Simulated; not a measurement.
GaBi (honeycomb monolayer) was relaxed with 5 functionals in a PAW code, cell and atoms free, the symmetry of the start kept (meshes: PBE 6×6×1, r2SCAN 6×6×1, PBEsol 6×6×1, LDA 6×6×1, HSE06 6×6×1). No spin polarisation. The prototype was imposed, so other structures may be more stable.

The LDA result:
```xyz
2
Lattice="4.3993 0.0000 0.0000 -2.1997 3.8099 0.0000 0.0000 0.0000 24.6000" Properties=species:S:1:pos:R:3 pbc="T T F"
Ga    0.0000    2.5400    7.8222
Bi    2.1997    1.2700    8.5778
```
Two periodic directions, a and b.

The sheet's in-plane cell has a = 4.399 Å, b = 4.399 Å (γ = 120.0°), and its outermost atoms lie 0.76 Å apart along the normal. Ga has 3 Bi at 2.65 Å; Bi has 3 Ga at 2.65 Å.

Q: What lattice does r2SCAN give?

A: a = 4.460 Å; the area differs by +2.8 % from LDA's. Ga has 3 Bi at 2.69 Å; Bi has 3 Ga at 2.69 Å.

Q: What lattice does HSE06 give?

A: a = 4.461 Å; the area differs by +2.8 % from LDA's. Around Ga lie 3 Bi at 2.69 Å; around Bi lie 3 Ga at 2.69 Å.

Q: Held at the r2SCAN cell, what mean stress do LDA and PBE find, and does its sign point to their own minimum?

A: Yes. LDA -0.73 N/m, and its relaxed area is -2.7 % from r2SCAN's; PBE +0.77 N/m, and its relaxed area is +3.0 % from r2SCAN's. Compression counts positive, so a positive stress asks for a larger cell.

Timing: 7 timed runs behind this (inputs of 2 atoms) took 2.9 s to 2 min of wall time each (median 9 s), on 2 threads of AMD EPYC 7R13 (Zen 3), plus one NVIDIA H100 GPU for 5 of the runs. For example: LDA single point, 2.9 s on 2 threads; HSE06 relaxation, 2 min on one NVIDIA H100 GPU, with 2 threads. This isn't a like-for-like benchmark. The hosts were shared with other jobs. The program was a development build.
